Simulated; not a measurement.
Theory: DFT PBE, scalar-relativistic, plane waves, PAW. All cells share a 420 eV cutoff and Γ-centred k meshes spaced about 0.3 Å⁻¹ or finer (0.25 for metals, 2π included). No spin polarisation.

Relaxed forms of Mg2BeS3:

Cell 1. Space group Cmc2_1 (No. 36), orthorhombic, a = 11.597 Å, b = 6.691 Å, c = 6.134 Å. Mg is surrounded by 4 S at 2.46–2.47 Å; Be has 4 S at 2.13–2.15 Å; around S on a site of symmetry 1 lie 1 Be at 2.13 Å and 3 Mg at 2.46–2.47 Å; S on a site of symmetry m has 2 Be at 2.13–2.15 Å and 2 Mg at 2.46 Å.

Cell 2. Space group P6_3mc (No. 186), hexagonal, a = 3.665 Å, c = 17.961 Å. Around Mg on its first site lie 3 S at 2.49 Å and 3 S at 2.81 Å; Mg on its second site has 3 S at 2.44 Å and 3 S at 2.76 Å; Be is surrounded by 1 S at 1.98 Å and 3 S at 2.28 Å; around S on its first site lie 1 Be at 1.98 Å and 3 Mg at 2.44 Å; 2 more sites not described.

Cell 3. Space group Cc (No. 9), monoclinic, a = 6.607 Å, b = 11.615 Å, c = 6.531 Å, β = 108.0°. Mg on its first site is surrounded by 4 S at 2.44–2.49 Å; Mg on its second site has 4 S at 2.44–2.47 Å; around Be lie 4 S at 2.13–2.19 Å; around S on its first site lie 2 Be at 2.16–2.19 Å and 2 Mg at 2.47–2.49 Å; 2 more sites not described.

Problem. How do gap and energy differ between these forms?

Solution. Gaps on the mesh: 3.74 eV for cell 1, 3.44 eV for cell 3, 2.37 eV for cell 2. Lowest in energy is cell 1; cell 3 lies 19 meV/atom higher and cell 2 lies 100 meV/atom higher. The lowest form also has the widest gap. Counting S atoms around Be and Mg (those within 1.25 times the shortest such distance or 1.15 times the sum of covalent radii, 1.27 where that leaves under three; a plus sign parts nearer from farther groups): cell 1 (Cmc2_1, 19.8 Å³/atom) has Mg 4, Be 4; cell 2 (P6_3mc, 17.4 Å³/atom) has Mg 3+3, Be 1+3; cell 3 (Cc, 19.9 Å³/atom) has Mg 4, Be 4.

Gaps are read on each cell's k mesh and can be smaller between its points; Kohn–Sham gaps at this level usually fall short of measured ones. With atoms moved at random, cell 1 and cell 3 came back. Cell 2 had no clear such test and can be a saddle point. Some structure types and database cells were kept out of the candidates from the start, so a known form may be missing.

Wall times, where recorded: PBE cell relaxation (3 runs, 12 atoms), 91 s to 2.6 min each on one thread; PBE phonon run, 5.6 min on 3 threads. They ran on Intel Xeon Platinum 8259CL (Skylake/Cascade Lake). Launch command of the longest: `dft run input.yaml --threads 3 --pin off --max-ram 7680MiB --backend cpu --events-out ev --progress --plain --runs-dir out`. The times give a sense of scale, and aren't a controlled comparison. The hosts were shared, so the times are rough. The program was a development build.
